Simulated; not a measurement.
CuO:

```
Cu O
1.0
     3.42205    0.00000    0.00000
     0.00000    3.42205    0.00000
     0.00000    0.00000    4.26046
Cu O
2 2
Direct
  0.00000 0.50000 0.00000
  0.50000 0.00000 0.50000
  0.00000 0.00000 0.25000
  0.00000 0.00000 0.75000
```

Measurements of this composition are mostly on another form, of space group No. 15.

Below is the output of the program for this cell. Logs are shortened: lines on timing, memory, paths and dates and some standing lists are left out, and cuts for length are marked.

```text
Warning: RAYON_NUM_THREADS=2 ignored (pool sized by the plan → 2); use --threads N
Cu: projections on atomic orbitals take those of the free atom 1s2 2s2 2p6 3s2 3p6 3d10 4s1, of charge +0.00 (hamiltonian.pseudopotentials.projection_atoms)
O: projections on atomic orbitals take those of the free atom 1s2 2s2 2p4, of charge +0.00 (hamiltonian.pseudopotentials.projection_atoms)
LAPW: plane waves up to 10.370 Å⁻¹, error target 1.0e-3 eV per atom; small_component_spin mean_spin; O in spheres of 0.907 Å, 8 of its electrons in bands, Dirac shells []; Cu in spheres of 1.109 Å, 19 of its electrons in bands, Dirac shells [] (how accurate: hamiltonian.pseudopotentials.lapw.basis_error, Limitations)
Engine: dft, x86_64-unknown-linux-gnu
Pseudopotentials: kind: all_electron
Pseudopotential: Cu, LAPW, valence charge 19, lapw/all_electron/scalar/gaussian/Cu, Koelling and Harmon's equation, gaussian nucleus
Pseudopotential: O, LAPW, valence charge 8, lapw/all_electron/scalar/gaussian/O, Koelling and Harmon's equation, gaussian nucleus
Functional definition: PBE
  parameter kappa = 0.804
  parameter beta = 0.06672455060314922
  exchange = pbe_x(kappa = kappa, mu = beta*pi^2/3)
  correlation = pbe_c(beta = beta)
Crystal: 4 atoms, lattice volume = 49.892 Å³
Basis set: ecut = 409.7057198656737 eV, 943 PW (Γ), exchange–correlation at level 2
Bands: 33, of which v1, the nominal top of the filled ones, is band 27 counted from 1 (26 counted from 0)
Symmetry: 16 space group operations
Space group: P42/mmc (ITA 131), of the structure as read, at distance tolerance 3.7e-5 Å
k-points: 60 of 384
Non-local potential: Cu, projectors of the file, none
Non-local potential: O, projectors of the file, none
[... 15 lines left out ...]
SCF 1 converged in 8 iterations: F = -94161.214590 eV  dr2 = 1.22e-8
SCF converged after 8 iterations
Free energy (F): -94161.214590 eV
Harris-Foulkes:  -94161.214590 eV  (|F-HF|=3.96e-9)
Internal energy: -94161.195015 eV  (E = F + TS)
E sigma→0 (E₀):  -94161.204802 eV
Entropy (-TS):   -0.019575 eV (-4.894 meV/atom)
Fermi energy:    9.262109 eV
--- Per-component energies (eV) ---
  E_band       = -2988.060359
  E_kinetic    = 95699.827218
  E_xc         = -4141.368346
  E_electrostatic = -185719.653886  (all electrons and nuclei)
  E_smearing   = -0.019575  (= −TS)
  E_closure    = 0.000000  (closes the sum)
  E_atoms      = -94142.871920  (free atoms, spherical and without spin; not in F)
  Σ components = -94161.214590   (vs F -94161.214590, Δ=0.00e0)
  Basis errors (estimates in eV, not in F): energy 4.4e-4 per atom: plane waves 4.1e-4 (2.4e-4 summed), levels above the bands 1.1e-80, relativity 3.7e-8, radial functions 2.9e-5, core shells 2.1e-9; eigenvalues (radial functions only) 4.6e-6; not estimated: angular momenta, meshes, grids; target (lapw.basis_error) 1.0e-3; muffin-tin radii O 0.907 Å, Cu 1.109 Å
--- Forces (eV/Å), atoms counted from 1 ---
  atom   1  Cu     0.00000000     0.00000000     0.00000000
  atom   2  Cu     0.00000000     0.00000000     0.00000000
  atom   3  O      0.00000000     0.00000000     0.00000000
  atom   4  O      0.00000000     0.00000000    -0.00000000
  max |Σ_I F_I| component: 1.48e-30 eV/Å
--- Stress (GPa, compression-positive) ---
      -14.850494       0.000000       0.000000
        0.000000     -14.850494       0.000000
        0.000000       0.000000      21.372626
  P = ⅓ Tr σ = -2.7761 GPa (-27.761 kbar)
--- Band table (eV; the first three rows and the last of 60) ---
  k-point 0: bands = ["-497.6868", "-497.6868", "-103.2334", "-103.2330", "-60.7307", "-60.7307", "-60.6435", "-60.6386", "-60.4729", "-60.4729", "-10.8360", "-8.0496", "1.3573", "4.0114", "4.0114", "4.5265", "4.5265", "5.5975", "6.4650", "6.7244", "6.9076", "7.0124", "7.0124", "7.0423", "8.0147", "9.6849", "9.7352", "9.9217", "9.9217", "15.3470", "16.4066", "18.8711", "20.4347"]
  k-point 1: bands = ["-497.6868", "-497.6868", "-103.2334", "-103.2330", "-60.7307", "-60.7307", "-60.6432", "-60.6389", "-60.4729", "-60.4729", "-10.6986", "-8.3199", "1.8451", "3.8871", "3.8871", "4.6754", "4.6754", "5.7076", "6.4808", "6.7456", "6.8240", "7.0209", "7.0786", "7.0786", "7.9483", "8.7437", "9.7655", "9.7655", "10.3569", "13.9592", "17.3381", "19.9678", "20.5576"]
  k-point 2: bands = ["-497.6868", "-497.6868", "-103.2333", "-103.2331", "-60.7307", "-60.7307", "-60.6423", "-60.6398", "-60.4729", "-60.4729", "-10.3001", "-8.9620", "3.1057", "3.7278", "3.7278", "4.8802", "4.8802", "5.8811", "6.3736", "6.4899", "6.8036", "6.9625", "7.2479", "7.2479", "7.7688", "7.8176", "9.4238", "9.4238", "10.8574", "12.4862", "18.0810", "20.2275", "20.8472"]
  k-point 59: bands = ["-497.6868", "-497.6868", "-103.2331", "-103.2331", "-60.7324", "-60.7324", "-60.6408", "-60.6408", "-60.4738", "-60.4738", "-9.3777", "-9.3777", "3.5395", "3.5395", "3.8326", "3.8326", "5.1829", "5.1829", "6.5618", "6.5618", "6.7974", "6.7974", "7.4843", "7.4843", "7.6743", "7.6743", "8.1172", "8.1172", "12.7876", "12.7876", "17.5386", "17.5386", "18.3554"]
--- Löwdin populations: 4 sites ---
  site symbol       q [e]
     0     Cu     28.0962
     1     Cu     28.0962
     2      O      8.7928
     3      O      8.7928
  spilling = 0.002998 (of n_electrons = 74.000000)
```

Q: Write the input and the command behind it.

A: Single point with PBE, no spin polarisation. The files as run (others can give the same):

input.yaml
```yaml
crystal:
  lattice:
    - [3.42205097, 0.0, 0.0]
    - [0.0, 3.42205097, 0.0]
    - [0.0, 0.0, 4.26046148]
  atoms:
    - { symbol: Cu, position: [0.0, 0.5, 0.0] }
    - { symbol: Cu, position: [0.5, 0.0, 0.5] }
    - { symbol: O, position: [0.0, 0.0, 0.25] }
    - { symbol: O, position: [0.0, 0.0, 0.75] }
kpoints:
  mp_grid: { grid: [8, 8, 6] }
scf:
  occupations: { method: fermi_dirac, width: 0.05 }
hamiltonian:
  xc: pbe
  pseudopotentials: { kind: all_electron, lapw: { basis_error: 0.001 } }
output:
  forces: true
  stress: true
  eigenvalues: true
  populations: true
```

Potentials or basis: all-electron LAPW, scalar-relativistic.
Launch:
```sh
$ dft run input.yaml --threads 2 --pin off --max-ram 6144MiB --backend cpu --events-out ev --progress --plain --runs-dir out
```

Caveat: the run has no spin polarisation; semilocal functionals often make such compounds metallic where correlation or magnetic order opens a gap, which also shifts bond lengths.

Time and hardware: the PBE single point behind this (4 atoms in its input) needed 65 s of wall time on 2 threads of AMD EPYC (Zen 3), with a peak memory of 0.6 GiB. The host was shared with other jobs. The program was a development build.
